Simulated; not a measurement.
# BiSCl: the cell at several levels of theory

The task here is to estimate one member of a computed series from the others.

The runs shown are made with an electronic-structure code. PAW datasets, plane waves, zero pressure. No spin polarisation and no zero-point or thermal motion; the cell was built from a prototype and may be hypothetical.

## Starting point

The sheet's in-plane cell has a = 3.314 Å, b = 3.314 Å (γ = 120.0°), and its outermost atoms lie 3.24 Å apart along the normal. Bi has 3 Cl at 2.51 Å and 3 S at 2.51 Å; S has 3 Bi at 2.51 Å; Cl has 3 Bi at 2.51 Å.

The structure in full:

```
CELL_PARAMETERS angstrom
3.31368 0.00000 0.00000
-1.65684 2.86973 0.00000
0.00000 0.00000 18.00000
ATOMIC_POSITIONS crystal
Bi 0.33333 0.66667 0.50000
S 0.66667 0.33333 0.58987
Cl 0.66667 0.33333 0.41013
```
The sheet repeats along a and b alone.

Set-up of the first run:

input.yaml

```yaml
crystal:
  lattice:
    - [3.31367765, 0.0, 0.0]
    - [-1.656838825, 2.8697290249, 0.0]
    - [0.0, 0.0, 18.0]
  atoms:
    - { symbol: Bi, position: [0.3333333333, 0.6666666667, 0.5] }
    - { symbol: S, position: [0.6666666667, 0.3333333333, 0.5898722722] }
    - { symbol: Cl, position: [0.6666666667, 0.3333333333, 0.4101277278] }
  periodic: [true, true, false]
kpoints:
  mp_grid: { grid: [12, 12, 1] }
hamiltonian:
  xc: pbe
scf:
  occupations: { method: fermi_dirac, width: 0.02 }
relax:
  f_tol: 0.005
  cell: {}
output:
  write_density: true
  write_potential: true
  elf: true
  volumetric_format: npy
```

Launch:

```
dft run input.yaml --threads 4 --pin off --max-ram 5529MiB --backend cpu --events-out ev --progress --plain --runs-dir out
```

Among the steps run: PBE: cell and atoms; Relaxing with r2SCAN; PBEsol: cell and atoms; Relaxing with LDA; HSE06: cell and atoms.

One of the session's tables, all rows but one given; the rest of the session is left out.

```
 level  a (Å)  area (Å²/atom)
   PBE  3.949           4.503
r2SCAN      ?               ?
PBEsol  3.878           4.341
   LDA  3.834           4.244
 HSE06  3.919           4.433
```

Q: Estimate the row for r2SCAN from the others.

As computed: a (Å): 3.916; area (Å²/atom): 4.427. In the column «a (Å)» it lies between PBEsol (3.878) and HSE06 (3.919).

What this shows: The first relaxation changed the area by +42.1 % from the start. LDA gives the smallest cell and PBE the largest; they differ by 6.1 % in area, a mean of 3.0 % in length. The meshes differ: PBE 12×12×1, r2SCAN 6×6×1, PBEsol 6×6×1, LDA 6×6×1, HSE06 6×6×1.

To keep in mind: Warnings in the runs' records: slab cell height set, xc potential rough in thin density.

Wall times with 3 atoms in the input: LDA relaxation, 8.8 s; PBEsol relaxation, 9.3 s; r2SCAN relaxation, 26 s; PBE relaxation, 43 s; HSE06 relaxation, 7.6 min. They ran on 4 threads of Arm Neoverse V1. The times give a sense of scale, and aren't a controlled comparison. The hosts were shared, so the times are rough. The program was a development build.
